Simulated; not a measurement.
Theory: DFT PBE, scalar-relativistic, plane waves, PAW. All cells share a 420 eV cutoff and Γ-centred k meshes spaced at most about 0.3 Å⁻¹ (about 0.25 or finer for metals, 2π included). No spin polarisation.

All energies are static (0 K, no zero-point motion).

Question: Order these relaxed structures of HfHBr3 by energy, lowest first, with the energy over the lowest of them.
1.

```cif
data_structure
_symmetry_space_group_name_H-M 'Amm2'
_symmetry_Int_Tables_number 38
_cell_length_a 3.4174
_cell_length_b 10.1861
_cell_length_c 10.1683
_cell_angle_alpha 90.000
_cell_angle_beta 90.000
_cell_angle_gamma 90.000
_cell_volume 353.96
loop_
_atom_site_label
_atom_site_type_symbol
_atom_site_symmetry_multiplicity
_atom_site_Wyckoff_symbol
_atom_site_fract_x
_atom_site_fract_y
_atom_site_fract_z
_atom_site_occupancy
Hf1 Hf 2 a 0.00000 0.00000 0.56172 1
H1 H 2 b 0.50000 0.00000 0.45181 1
Br1 Br 4 e 0.50000 0.21176 0.58062 1
Br2 Br 2 a 0.00000 0.00000 0.80642 1
```

2.

```cif
data_structure
_symmetry_space_group_name_H-M 'Pm-3m'
_symmetry_Int_Tables_number 221
_cell_length_a 5.2377
_cell_length_b 5.2377
_cell_length_c 5.2377
_cell_angle_alpha 90.000
_cell_angle_beta 90.000
_cell_angle_gamma 90.000
_cell_volume 143.68
loop_
_atom_site_label
_atom_site_type_symbol
_atom_site_symmetry_multiplicity
_atom_site_Wyckoff_symbol
_atom_site_fract_x
_atom_site_fract_y
_atom_site_fract_z
_atom_site_occupancy
Hf1 Hf 1 b 0.50000 0.50000 0.50000 1
H1 H 1 a 0.00000 0.00000 0.00000 1
Br1 Br 3 c 0.00000 0.50000 0.50000 1
```

3.

```cif
data_structure
_symmetry_space_group_name_H-M 'P4mm'
_symmetry_Int_Tables_number 99
_cell_length_a 5.2642
_cell_length_b 5.2642
_cell_length_c 7.6852
_cell_angle_alpha 90.000
_cell_angle_beta 90.000
_cell_angle_gamma 90.000
_cell_volume 212.97
loop_
_atom_site_label
_atom_site_type_symbol
_atom_site_symmetry_multiplicity
_atom_site_Wyckoff_symbol
_atom_site_fract_x
_atom_site_fract_y
_atom_site_fract_z
_atom_site_occupancy
Hf1 Hf 1 b 0.50000 0.50000 0.81282 1
H1 H 1 a 0.00000 0.00000 0.15831 1
Br1 Br 1 a 0.00000 0.00000 0.34482 1
Br2 Br 2 c 0.50000 0.00000 0.81402 1
```

Answer: 1 (0 meV/atom), 2 (588 meV/atom), 3 (705 meV/atom). Forms: cell 1 Amm2; cell 2 cubic perovskite type, Pm-3m; cell 3 P4mm. Counting Br or H atoms around Hf (for each partner element, those within 1.25 times its shortest distance or 1.15 times the sum of covalent radii, where it is the nearest in units of that sum or under 1.3): cell 1 has Hf 7; cell 2 has Hf 6; cell 3 has Hf 4. All come from invented guesses. The lowest form computed isn't among them: it has space group R3m (No. 160), 64.2 Å³/atom and lies 50 meV/atom below the best shown.

Weakly bound directions are ill-defined at this level, which has no dispersion term (Amm2, P4mm), and this can change margins and order among such cells. Spin–orbit coupling, which can matter for Hf, is left out. H stands nearly free of neighbours here, and without spin polarisation the energy of such atoms comes out too high. With hydrogen, zero-point motion can shift such differences by 10 meV/atom or more. Cells relaxed within their symmetry can be saddle points. Some types were kept out of the candidates beforehand, so the set may lack a known form.
